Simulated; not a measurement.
input.yaml

```yaml
crystal:
  lattice:
    - [-1.9983008462, 1.6737023472, 1.3232559117]
    - [1.6737023472, -1.9983008462, 1.3232559117]
    - [3.3500756182, 3.3500756182, -1.917758657]
  atoms:
    - { symbol: Zn, position: [0.9480152958, 0.0519847042, 1.0] }
    - { symbol: Zn, position: [0.8019847042, 0.1980152958, 0.5] }
hamiltonian:
  xc: pbe
  pseudopotentials:
    kind: paw_fr
    paw:
      Zn: "pseudopotentials/Zn.paw"
basis:
  ecutwfc: 420
  fft_grid_basis: typed
kpoints:
  mp_grid: { grid: [15, 15, 7], shift: [0, 0, 0] }
magnetization:
  noncollinear: true
  spin_orbit: true
scf:
  occupations: { method: fermi_dirac, width: 0.1 }
```

and its output:

```
Engine: dft, x86_64-unknown-linux-gnu
Pseudopotentials: kind: paw_fr
Pseudopotential: Zn, paw_fr, valence charge 12, recommended cutoff 420 eV (normal) 
Functional definition: PBE
  parameter kappa = 0.804
  parameter beta = 0.06672455060314922
  exchange = pbe_x(kappa = kappa, mu = beta*pi^2/3)
  correlation = pbe_c(beta = beta)
non-collinear run that drives no moment, with spin-orbit: no starting moment large enough to seed its density (crystal.atoms[].spin), no starting occupations that ask for one, no magnetisation constraint and no magnetic field, so the semilocal B_xc is pinned to zero
Crystal: 2 atoms, lattice volume = 30.270 Å³
Basis set: ecut = 420 eV, 587 PW (Γ)
Bands: 32, of which v1, the nominal top of the filled ones, is band 24 counted from 1 (23 counted from 0)
Symmetry: 4 space group operations + 4 with time reversal
Magnetic group: BNS 15.86 (UNI 93), of the structure as read, at distance tolerance 3.1e-5 Å
k-points: 424 of 1575
Projection manifold: j_resolved (fully-relativistic pseudo-atomic orbitals)
Non-local potential: Zn, projectors of the file, l = 0: 2, l = 1: 4, l = 2: 6, l = 3: 2
PAW form: soft (Blöchl's): semilocal exchange-correlation on the pseudo side does not see the compensation charge
PAW one-centre angular grid: Zn, 590 points (default); XC on 64 Gauss nodes
Initial density: superposition of atomic densities (chi_scale 0.1, normalization cell)
Initial wavefunctions: pseudopotential atomic-orbital guess
Functional: x = pbe(κ = 0.804, μ = 0.2195149727645171), c = pbe(β = 0.06672455060314922)
SCF iter   1: F=—  HF=-6638.378218 eV  |F-HF|=—  |Δ(HF+E_count)|=         —  Δρ=5.07e-2  dr2=6.91e-1  dr2_m=0.00e0 (ungated)  ethr=3.10e-3  |M|=0.00e0 ∫|m|=0.00e0 μB  |m|>n=0.0e0 m-floor=0.0e0 τ_xc=0.0e0  β_m=0.30  ⟨swp⟩=8.3  Hψ=40196  notcnv=0  defer=82
SCF iter   2: F=—  HF=-6638.227474 eV  |F-HF|=—  |Δ(HF+E_count)|=   1.51e-1  Δρ=2.68e-2  dr2=2.25e-1  dr2_m=0.00e0 (ungated)  ethr=2.88e-3  |M|=0.00e0 ∫|m|=0.00e0 μB  |m|>n=0.0e0 m-floor=0.0e0 τ_xc=0.0e0  β_m=0.41  ⟨swp⟩=3.0  Hψ=14022  notcnv=0  defer=780
SCF iter   3: F=—  HF=-6638.168861 eV  |F-HF|=—  |Δ(HF+E_count)|=   5.86e-2  Δρ=1.13e-2  dr2=3.24e-2  dr2_m=0.00e0 (ungated)  ethr=9.38e-4  |M|=0.00e0 ∫|m|=0.00e0 μB  |m|>n=0.0e0 m-floor=0.0e0 τ_xc=0.0e0  β_m=0.58  ⟨swp⟩=2.8  Hψ=10104  notcnv=0  defer=784
SCF iter   4: F=—  HF=-6638.160057 eV  |F-HF|=—  |Δ(HF+E_count)|=   8.80e-3  Δρ=3.21e-3  dr2=9.67e-4  dr2_m=0.00e0 (ungated)  ethr=1.35e-4  |M|=0.00e0 ∫|m|=0.00e0 μB  |m|>n=0.0e0 m-floor=0.0e0 τ_xc=0.0e0  β_m=0.79  ⟨swp⟩=2.2  Hψ=12621  notcnv=0  defer=784
SCF iter   5: F=—  HF=-6638.161065 eV  |F-HF|=—  |Δ(HF+E_count)|=   1.01e-3  Δρ=2.59e-4  dr2=1.02e-5  dr2_m=0.00e0 (ungated)  ethr=4.03e-6  |M|=0.00e0 ∫|m|=0.00e0 μB  |m|>n=0.0e0 m-floor=0.0e0 τ_xc=0.0e0  β_m=0.75  ⟨swp⟩=2.0  Hψ=10853  notcnv=0  defer=784
SCF iter   6: F=—  HF=-6638.161062 eV  |F-HF|=—  |Δ(HF+E_count)|=   3.30e-6  Δρ=3.16e-5  dr2=2.45e-7  dr2_m=0.00e0 (ungated)  ethr=4.23e-8  |M|=0.00e0 ∫|m|=0.00e0 μB  |m|>n=0.0e0 m-floor=0.0e0 τ_xc=0.0e0  β_m=0.73  ⟨swp⟩=2.0  Hψ=11487  notcnv=0  defer=784
SCF iter   7: F=-6638.161062 eV  HF=-6638.161062 eV  |F-HF|=4.98e-9  |Δ(HF+E_count)|=   1.37e-7  Δρ=1.15e-5  dr2=2.42e-8  dr2_m=0.00e0 (ungated)  ethr=4.17e-10  |M|=0.00e0 ∫|m|=0.00e0 μB  |m|>n=0.0e0 m-floor=0.0e0 τ_xc=0.0e0  ⟨swp⟩=2.6  Hψ=15439  notcnv=0
SCF 1 converged in 7 iterations: F = -6638.161062 eV  dr2 = 2.42e-8
SCF converged after 7 iterations
Magnetization: |M| = 0.0000 μB,  M = (+0.0000, +0.0000, +0.0000) μB
Absolute magnetization: 0.0000 μB (∫|m|)
  site 0: m = (+0.0000, +0.0000, +0.0000) μB, |m| = 0.0000 μB  (R = 1.10 Å)
  site 1: m = (+0.0000, +0.0000, +0.0000) μB, |m| = 0.0000 μB  (R = 1.10 Å)
Free energy (F): -6638.161062 eV
Harris-Foulkes:  -6638.161062 eV  (|F-HF|=4.98e-9)
Internal energy: -6638.141787 eV  (E = F + TS)
E sigma→0 (E₀):  -6638.151425 eV
Entropy (-TS):   -0.019275 eV (-9.637 meV/atom)
Fermi energy:    11.212712 eV
--- Per-component energies (eV) ---
  E_band       = 99.166071
  E_kinetic    = 262.034248
  E_local      = -3065.731255  (includes V_loc(G=0)·N_el)
  E_nonlocal   = 1221.197248
  E_hartree    = 1285.282395
  E_xc         = -275.476342
  E_vxc        = -105.293794  (∫ρ·V_xc dr)
  E_paw        = -3649.960043  (= ΣΔE_a)
  E_vpaw       = -783.615243  (= ΣTr[D̂ρ^β])
  E_aug_tail   = -0.000728  (compensation charges beyond the density's cutoff)
  E_ewald      = -2415.487312
  E_smearing   = -0.019275  (= −TS)
  E_closure    = 0.000000  (closes the sum)
  Σ components = -6638.161062   (vs F -6638.161062, Δ=0.00e0)
```

Time and hardware: the run behind this (2 atoms in its input) needed 77 s on one thread (processor not recorded). The program was a development build.
